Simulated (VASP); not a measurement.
**A VASP 6.6.1 single-point calculation on AlAs**

INCAR

```
LCHARG = .FALSE.
IBRION = -1
ISMEAR = -1
SIGMA = 0.02
NELM = 120
LREAL = .TRUE.
ENCUT = 520
GGA = PE
LASPH = .TRUE.
NBANDS = 11
ISIF = 2
EDIFF = 1E-7
LWAVE = .FALSE.
PREC = Accurate
NSW = 0
ISYM = -1
```

KPOINTS

```
KPOINTS created by Atomic Simulation Environment
0
Gamma
4 4 4
0 0 0
```

POSCAR

```
Al As
 1.0000000000000000
     0.0000000000000000    2.8389246376999999    2.8105353913000002
     2.8389246376999999    0.0000000000000000    2.8105353913000002
     2.8389246376999999    2.8389246376999999    0.0000000000000000
 Al  As
   1   1
Cartesian
  0.0000000000000000  0.0000000000000000  0.0000000000000000
  1.4194623188499997  1.4194623188499997  1.4052676956500001
```

The recommended PBE PAW datasets give the neutral cell 8 valence electrons.

Command

```
mpirun -np 1 vasp_std
```

Task: Predict the outcome of this run.

Result: It converged. Results: gap between bands v and c on the k mesh 1.34 eV; least direct gap on the k mesh 2.03 eV; pressure 3.3 GPa. Band v is the last that the valence electrons fill when counted band by band, and c is the next.

OSZICAR

```
N       E                     dE             d eps       ncg     rms          rms(c)
DAV:   1     0.146591725060E+02    0.14659E+02   -0.29061E+03  1416   0.541E+02
DAV:   2    -0.844409811080E+01   -0.23103E+02   -0.22007E+02  1763   0.899E+01
DAV:   3    -0.949592802948E+01   -0.10518E+01   -0.10497E+01  1754   0.187E+01
DAV:   4    -0.950422916546E+01   -0.83011E-02   -0.83004E-02  1662   0.198E+00
DAV:   5    -0.950437565713E+01   -0.14649E-03   -0.14649E-03  1702   0.256E-01    0.329E+00
DAV:   6    -0.929308391670E+01    0.21129E+00   -0.36037E-01  1621   0.220E+00    0.191E+00
DAV:   7    -0.925566502213E+01    0.37419E-01   -0.18930E-01  1654   0.173E+00    0.708E-01
DAV:   8    -0.925675950566E+01   -0.10945E-02   -0.12904E-02  1516   0.540E-01    0.115E-01
DAV:   9    -0.925690013089E+01   -0.14063E-03   -0.44542E-04  1811   0.121E-01    0.661E-02
DAV:  10    -0.925706583792E+01   -0.16571E-03   -0.21774E-04  1462   0.782E-02    0.738E-03
DAV:  11    -0.925707074591E+01   -0.49080E-05   -0.22794E-05  1778   0.211E-02    0.630E-03
DAV:  12    -0.925707066629E+01    0.79622E-07   -0.20775E-06  1596   0.710E-03    0.171E-03
DAV:  13    -0.925707088113E+01   -0.21485E-06   -0.26667E-07  1696   0.266E-03    0.156E-03
DAV:  14    -0.925707086700E+01    0.14137E-07   -0.33356E-08   937   0.814E-04
   1 F= -.92570709E+01 E0= -.92570709E+01  d E =-.102538E-10
```

These settings aren't sound, so the numbers aren't properties of the crystal.

On sound settings PBE gives a gap of 1.37 eV on its mesh and a pressure of 2.8 GPa for the intended cell.

The VASP run behind this (2 atoms in its input) needed 34 s on one MPI rank of Intel Xeon Platinum 8488C. The host was shared with other jobs, which can slow a run.
